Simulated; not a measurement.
# ¹²¹Sb NMR of the central transition in SbICl2F6

Cell: an entry of the Crystallography Open Database (COD) whose atoms were relaxed with PBE, the cell held.

```cif
data_SbICl2F6
_symmetry_space_group_name_H-M 'Cmce'
_symmetry_Int_Tables_number 64
_cell_length_a 10.7510
_cell_length_b 12.0870
_cell_length_c 12.9820
_cell_angle_alpha 90.000
_cell_angle_beta 90.000
_cell_angle_gamma 90.000
loop_
_atom_site_label
_atom_site_type_symbol
_atom_site_symmetry_multiplicity
_atom_site_Wyckoff_symbol
_atom_site_fract_x
_atom_site_fract_y
_atom_site_fract_z
Sb Sb 8 f 0.5000 0.7038 0.9391
I I 8 e 0.2500 0.0891 0.2500
Cl Cl 16 g 0.1615 0.9636 0.3617
F17 F 8 f 0.5000 0.8482 0.9996
F21 F 16 g 0.6285 0.6577 0.0304
F29 F 16 g 0.6260 0.7566 0.8417
F37 F 8 f 0.5000 0.5658 0.8684
```

One atom of each set is listed; the run and its k-mesh use a cell of 40 atoms with edges of 8.09, 8.09, 12.98 Å.

The numbers come from a DFT calculation (r2SCAN, plane waves and PAW, scalar-relativistic, 500 eV cutoff, Γ-centred 3×3×2 k-points, Fermi–Dirac smearing 0.02 eV).

¹²¹Sb has I = 5/2 and Q = -543.0 mb (Pyykkö 2018); at 16.4 T its Larmor frequency is ν₀ = 168.2 MHz (from the bare nuclear moment; shielding lowers the observed one by a per cent or two). Only the quadrupole interaction is simulated: positions count from each site's isotropic chemical shift, and shift anisotropy, dipolar and J coupling are left out.

Simulated pattern of one Sb site (static powder, Gaussian broadening 20 kHz):

offset (kHz), height and a bar:
```
   -503.9          0 
   -483.7          0 
   -463.5         13 ####
   -443.3         38 ###########
   -423.1         43 #############
   -402.9         44 #############
   -382.7         46 ##############
   -362.5         48 ##############
   -342.4         50 ###############
   -322.2         53 ################
   -302.0         57 #################
   -281.8         61 ##################
   -261.6         67 ####################
   -241.4         79 ########################
   -221.2         97 #############################
   -201.0         83 #########################
   -180.8         70 #####################
   -160.6         65 ###################
   -140.4         61 ##################
   -120.2         59 ##################
   -100.0         57 #################
    -79.9         56 #################
    -59.7         55 #################
    -39.5         55 ################
    -19.3         55 ################
      0.9         53 ################
     21.1         45 ##############
     41.3         45 ##############
     61.5         48 ###############
     81.7         53 ################
    101.9         59 ##################
    122.1         73 ######################
    142.3        100 ##############################
    162.4         72 ######################
    182.6         50 ###############
    202.8         44 #############
    223.0         37 ###########
    243.2         12 ####
    263.4          0 
    283.6          0
```

Task: Which |C_Q| and η does the pattern imply?

Result: The pattern spans 696 kHz before broadening and its centre of gravity is at -106 kHz, which fixes P_Q; the places of the horns and steps fix η. That gives P_Q = 54.5 MHz, |C_Q| = 53.4 MHz and η = 0.35. The sign of C_Q can't be read from the pattern.

The largest force is 0.6 eV/Å, so the atoms aren't at the calculated equilibrium and relaxing them would move these values. Without spin–orbit coupling (the program notes it for Sb) the gradients can shift by some per cent, and by up to a factor of two, as the program warns. With these PAW files V_zz is typically within 2 to 3 % of all-electron values, but misses above 10 % occur on Sb.

The run behind this (40 atoms in its input) took 87 s on 4 threads of Arm Neoverse V2. Launch command: `dft run input.yaml --threads 4 --pin off --max-ram 8192MiB --backend cpu --events-out ev --progress --plain --runs-dir out`. The host was shared, so the time is rough. The program was a development build.
